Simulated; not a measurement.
Computed with an electronic-structure code, DFT PBE, scalar-relativistic, plane waves, PAW. Plane waves to 420 eV, an 8×8×4 mesh through Γ for the 6-atom cell and 0.10 eV Gaussian smearing; no spin polarisation.

The zero of energy is the elements' standard structures at the same level; no fitted shifts are applied.

Task: Suggest a trial structure for a tetragonal metal with formula Cd2S, with a formation energy near −0.31 eV/atom and about 26 Å³ per atom, in a cell of 6 atoms. Its symmetry should be P-4m2 (No. 115).

Result: Cd2S, space group P-4m2 (No. 115). Around Cd on a site of symmetry 2mm lie 2 S at 2.61 Å, 1 Cd at 2.79 Å and 4 Cd at 3.22 Å; around Cd on a site of symmetry -4m2 lie 4 S at 2.57 Å; around Cd on a second site of symmetry -4m2 lie 8 Cd at 3.22 Å and 4 S at 3.65 Å; around S lie 4 Cd at 2.57–2.61 Å and 2 Cd at 3.65 Å.

```xyz
6
Lattice="4.1036 0.0000 0.0000 0.0000 4.1036 0.0000 0.0000 0.0000 9.1248" Properties=species:S:1:pos:R:3 pbc="T T T"
Cd    2.0518    2.0518    3.1655
Cd    2.0518    2.0518    5.9593
Cd    0.0000    0.0000    0.0000
Cd    0.0000    0.0000    4.5624
S     0.0000    2.0518    1.5458
S     2.0518    0.0000    7.5790
```

The volume per atom is 25.61 Å³. The density is 5.55 g/cm³. The energy over the elements is −0.31 eV/atom and the gap on the 8×8×4 mesh of the 6-atom cell is 0 eV (a metal).

It was reached by relaxing an invented guess, and it needn't be the stable form of this composition. Other answers may fit too; this one was computed.

The reference form of S is held partly by dispersion forces, which this level lacks. A later test with randomly moved atoms came back to the same energy, though modes that don't fit the test's cell weren't probed.

Timing: of two of the runs behind this (PBE cell relaxation; inputs of 6 atoms), the shorter needed 17 s of wall time and the longer 80 s, on one thread of Intel Xeon 6975P-C (Granite Rapids). Launch command: `dft run input.yaml --threads 1 --pin off --max-ram 2560MiB --backend cpu --events-out ev --progress --plain --runs-dir out`. The hosts were shared, so the times are rough. The program was a development build.
